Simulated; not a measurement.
# Is this Ti2O structure a true minimum?

The cell was found from a proposed guess, not taken from experiment.

Computed with DFT PBE, scalar-relativistic, plane waves, PAW. Settings: cutoff 420 eV, Γ-centred mesh 6×6×6 on the computed 9-atom cell, Gaussian smearing of 0.10 eV; no spin polarisation.

The cell below (9 atoms, space group P-31m (No. 162)) is relaxed within its symmetry.

```cif
data_structure
_symmetry_space_group_name_H-M 'P 1'
_symmetry_Int_Tables_number 1
_cell_length_a 5.1540
_cell_length_b 5.1540
_cell_length_c 4.7929
_cell_angle_alpha 90.000
_cell_angle_beta 90.000
_cell_angle_gamma 120.000
_cell_volume 110.26
loop_
_atom_site_label
_atom_site_type_symbol
_atom_site_fract_x
_atom_site_fract_y
_atom_site_fract_z
_atom_site_occupancy
Ti1 Ti 0.00000 0.66523 0.75655 1
Ti2 Ti 0.66523 0.66523 0.24345 1
Ti3 Ti 0.33477 0.00000 0.24345 1
Ti4 Ti 0.00000 0.33477 0.24345 1
Ti5 Ti 0.66523 0.00000 0.75655 1
Ti6 Ti 0.33477 0.33477 0.75655 1
O1 O 0.33333 0.66667 0.50000 1
O2 O 0.00000 0.00000 0.00000 1
O3 O 0.66667 0.33333 0.50000 1
```

For the test it was strained at random (σ = 1.5 % a component), the atoms were moved at random (σ = 0.05 Å), and all was relaxed again on a coarse 4×6×6 mesh (in the run’s order of axes) with 0.20 eV smearing, with no symmetry imposed.

Problem. What happens?

Solution. It returns, within 1 meV/atom of the unmoved cell on that mesh and with the same symmetry when read at 0.1 Å. So it is stable against the distortions that fit this cell and that this random move excites. Modes that don't fit the cell aren't tested.

Wall-clock times with 9 atoms in the input, where recorded: PBE single point, 10 s; PBE cell relaxation (2 runs), 61 s to 4.8 min each. They ran on one thread of Arm Neoverse V2. Launch command: `dft run input.yaml --threads 1 --pin off --max-ram 2560MiB --backend cpu --events-out ev --progress --plain --runs-dir out`. Each time covers all that its run computed. The hosts were shared, so the times are rough. The program was a development build.
